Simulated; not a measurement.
**Ga started on a N site in zincblende GaN, 64 atoms, charge +2**

Method: DFT, PBEsol, PAW, plane waves.

Command:

```sh
dft run in.yaml --threads 8 --pin off --max-ram 118750MiB --runs-dir r --events-out ev --progress --plain --backend cuda --devices 0,
```

The input less its lattice and atoms:

```yaml
crystal:
  symmetry: { detect: false }
kpoints:
  mp_grid: { grid: [1, 1, 1], shift: [0.25, 0.25, 0.25] }
hamiltonian:
  xc: pbesol
total_charge: 2
scf:
  occupations: { method: fermi_dirac, width: 0.01 }
relax:
  f_tol: 0.03
  max_steps: 80
  escape_saddle: false
  adjacent_minimum: "off"
output:
  forces: true
  eigenvalues: true
  populations: true
  charged_corrections: { epsilon: 9.7 }
```

Start:

```xyz
64
Lattice="8.9962 0.0000 0.0000 0.0000 8.9962 0.0000 0.0000 0.0000 8.9962" Properties=species:S:1:pos:R:3 pbc="T T T"
Ga    0.0243    8.9919    0.0146
Ga    0.0056    0.0065    4.5048
Ga    0.0008    4.4766    8.9536
Ga    0.0173    4.4921    4.5056
Ga    4.5083    0.0073    0.0197
Ga    4.5218    8.9756    4.5084
Ga    4.5173    4.5694    8.9755
Ga    4.4988    4.4887    4.4888
Ga    5.5972    5.6302    5.6309
Ga    2.2604    2.2536    8.9567
Ga    2.2839    2.2228    4.4850
Ga    2.2622    6.7319    0.0332
Ga    2.2830    6.7213    4.4921
Ga    6.7706    2.1933    8.9658
Ga    6.7788    2.2529    4.5314
Ga    6.7545    6.7513    8.9886
Ga    6.7659    6.7724    4.4985
Ga    2.2606    0.0142    2.2282
Ga    2.2223    8.9612    6.7495
Ga    2.2543    4.4636    2.2480
Ga    2.2450    4.5005    6.7469
Ga    6.7359    0.0091    2.2222
Ga    6.7696    0.0047    6.7417
Ga    6.7472    4.5175    2.2532
Ga    6.7464    4.4940    6.7187
Ga    8.9840    2.2480    2.2574
Ga    8.9842    2.2243    6.7200
Ga    8.9787    6.7730    2.2264
Ga    8.9888    6.7440    6.7685
Ga    4.4842    2.2231    2.2503
Ga    4.5199    2.2195    6.7606
Ga    4.4907    6.7282    2.2623
Ga    4.5076    6.7594    6.7308
N     1.1165    1.1395    1.1149
N     1.1335    1.0910    5.6176
N     1.1024    5.6112    1.1363
N     1.0853    5.6161    5.6103
N     5.6236    1.1356    1.0761
N     5.6144    1.1233    5.6156
N     5.5906    5.6237    1.1384
N     3.3716    3.3591    1.1189
N     3.3844    3.3960    5.6139
N     3.3551    7.8819    1.0936
N     3.3586    7.8669    5.6184
N     7.8656    3.3705    1.1300
N     7.8910    3.3398    5.5904
N     7.8669    7.8811    1.1022
N     7.8723    7.8781    5.6534
N     3.3882    1.1286    3.3895
N     3.3676    1.1351    7.8598
N     3.3795    5.5872    3.3753
N     3.3939    5.6369    7.8657
N     7.9219    1.0856    3.3537
N     7.9116    1.1423    7.8669
N     7.8592    5.6310    3.3876
N     7.8801    5.6129    7.9316
N     1.1277    3.3875    3.3867
N     1.1298    3.3822    7.8688
N     1.1000    7.8739    3.3440
N     1.1294    7.8850    7.8592
N     5.6467    3.3509    3.3431
N     5.6293    3.3390    7.8859
N     5.6274    7.8800    3.3953
N     5.6466    7.9058    7.9000
```

Steps:

```csv
step,energy less the first (eV),largest force component (eV/Å)
start,0.000,6.611
1,-5.029,2.595
2,-6.632,0.958
3,-6.854,0.204
4,-6.862,0.054
5,-6.863,0.035
6,-6.864,0.011
```

A structure on the way, about -6.63 eV from the start:

```xyz
64
Lattice="8.9962 0.0000 0.0000 0.0000 8.9962 0.0000 0.0000 0.0000 8.9962" Properties=species:S:1:pos:R:3 pbc="T T T"
Ga    0.0166    0.0032    0.0133
Ga    0.0418    0.0324    4.4737
Ga    0.0398    4.4694    0.0265
Ga    0.0367    4.4914    4.4952
Ga    4.4790    0.0355    0.0413
Ga    4.5007    0.0243    4.4951
Ga    4.5050    4.5016    0.0167
Ga    4.3291    4.2992    4.2926
Ga    5.5807    5.5942    5.6021
Ga    2.2491    2.2407    8.9856
Ga    2.2239    2.2078    4.4692
Ga    2.2377    6.7588    0.0299
Ga    2.2442    6.7239    4.4774
Ga    6.7752    2.2243    0.0236
Ga    6.7349    2.2381    4.4831
Ga    6.7590    6.7520    0.0208
Ga    6.9665    6.9698    4.3424
Ga    2.2410    8.9930    2.2411
Ga    2.2225    0.0178    6.7696
Ga    2.2137    4.4600    2.2047
Ga    2.2429    4.4791    6.7223
Ga    6.7687    0.0269    2.2239
Ga    6.7591    0.0290    6.7568
Ga    6.7313    4.4727    2.2298
Ga    6.9619    4.3507    6.9414
Ga    8.9927    2.2386    2.2424
Ga    0.0322    2.2213    6.7623
Ga    0.0308    6.7642    2.2252
Ga    0.0330    6.7477    6.7582
Ga    4.4715    2.2119    2.2049
Ga    4.4858    2.2298    6.7328
Ga    4.4827    6.7200    2.2330
Ga    4.3755    6.9846    6.9519
N     1.1282    1.1244    1.1230
N     1.1273    1.1152    5.6205
N     1.1233    5.6195    1.1181
N     1.1233    5.6218    5.6199
N     5.6274    1.1203    1.1168
N     5.6243    1.1241    5.6204
N     5.6223    5.6209    1.1225
N     3.3675    3.3639    1.1020
N     3.3204    3.3149    5.6111
N     3.3727    7.8699    1.1260
N     3.3541    7.8888    5.6042
N     7.8784    3.3706    1.1266
N     7.8959    3.3425    5.6023
N     7.8787    7.8720    1.1295
N     7.9279    7.9259    5.6542
N     3.3681    1.1104    3.3604
N     3.3726    1.1236    7.8671
N     3.3102    5.6116    3.3031
N     3.3789    5.6138    7.8681
N     7.8757    1.1164    3.3726
N     7.8878    1.1350    7.8781
N     7.8704    5.6036    3.3674
N     7.9362    5.6383    7.9377
N     1.1145    3.3618    3.3639
N     1.1353    3.3748    7.8658
N     1.1279    7.8622    3.3707
N     1.1352    7.8727    7.8782
N     5.6258    3.2906    3.2917
N     5.6162    3.3544    7.8786
N     5.6056    7.8810    3.3607
N     5.6554    7.9487    7.9467
```

End:

```xyz
64
Lattice="8.9962 0.0000 0.0000 0.0000 8.9962 0.0000 0.0000 0.0000 8.9962" Properties=species:S:1:pos:R:3 pbc="T T T"
Ga    0.0099    0.0028    0.0028
Ga    0.0518    0.0442    4.4769
Ga    0.0525    4.4768    0.0443
Ga    0.0203    4.4953    4.4954
Ga    4.4831    0.0464    0.0458
Ga    4.5015    0.0138    4.4953
Ga    4.5014    4.4951    0.0138
Ga    4.2822    4.2718    4.2690
Ga    5.5509    5.5490    5.5513
Ga    2.2432    2.2364    8.9814
Ga    2.2051    2.1986    4.4593
Ga    2.2306    6.7606    0.0247
Ga    2.2484    6.7145    4.4799
Ga    6.7674    2.2234    0.0257
Ga    6.7222    2.2405    4.4794
Ga    6.7621    6.7547    0.0356
Ga    7.0206    7.0159    4.3399
Ga    2.2430    8.9816    2.2362
Ga    2.2311    0.0250    6.7606
Ga    2.2046    4.4592    2.1984
Ga    2.2482    4.4797    6.7141
Ga    6.7674    0.0267    2.2236
Ga    6.7618    0.0352    6.7540
Ga    6.7224    4.4790    2.2395
Ga    7.0210    4.3430    7.0175
Ga    8.9885    2.2361    2.2360
Ga    0.0334    2.2245    6.7605
Ga    0.0340    6.7605    2.2243
Ga    0.0411    6.7538    6.7534
Ga    4.4659    2.1979    2.1982
Ga    4.4857    2.2399    6.7143
Ga    4.4854    6.7148    2.2391
Ga    4.3557    7.0171    7.0185
N     1.1275    1.1206    1.1204
N     1.1251    1.1178    5.6257
N     1.1253    5.6259    1.1176
N     1.1258    5.6192    5.6190
N     5.6326    1.1188    1.1184
N     5.6262    1.1185    5.6189
N     5.6262    5.6191    1.1183
N     3.3645    3.3580    1.0957
N     3.2862    3.2789    5.6038
N     3.3822    7.8659    1.1215
N     3.3785    7.8624    5.6134
N     7.8732    3.3759    1.1212
N     7.8698    3.3708    5.6127
N     7.8860    7.8785    1.1372
N     7.9577    7.9507    5.6615
N     3.3646    1.0954    3.3581
N     3.3824    1.1224    7.8652
N     3.2851    5.6050    3.2773
N     3.3776    5.6128    7.8628
N     7.8729    1.1220    3.3762
N     7.8859    1.1365    7.8778
N     7.8703    5.6118    3.3699
N     7.9597    5.6628    7.9527
N     1.1017    3.3582    3.3582
N     1.1302    3.3766    7.8649
N     1.1302    7.8652    3.3767
N     1.1420    7.8781    7.8775
N     5.6135    3.2762    3.2759
N     5.6179    3.3688    7.8639
N     5.6176    7.8642    3.3684
N     5.6716    7.9566    7.9566
```

Self-consistency was reached.

Time: 8.6 s of wall time on one NVIDIA GB300 with 8 processor threads, on a host shared with other runs; peak host memory 1.9 GiB.

Question: How much energy did the relaxation gain, and which atom moved most?

Answer: 6.86 eV in 6 steps, from a start with small random displacements; atom 25 (Ga) moved 0.43 Å, the median atom 0.04 Å (drift of the whole cell removed).

The one k point has no symmetry partners, which can distort the end along one axis.
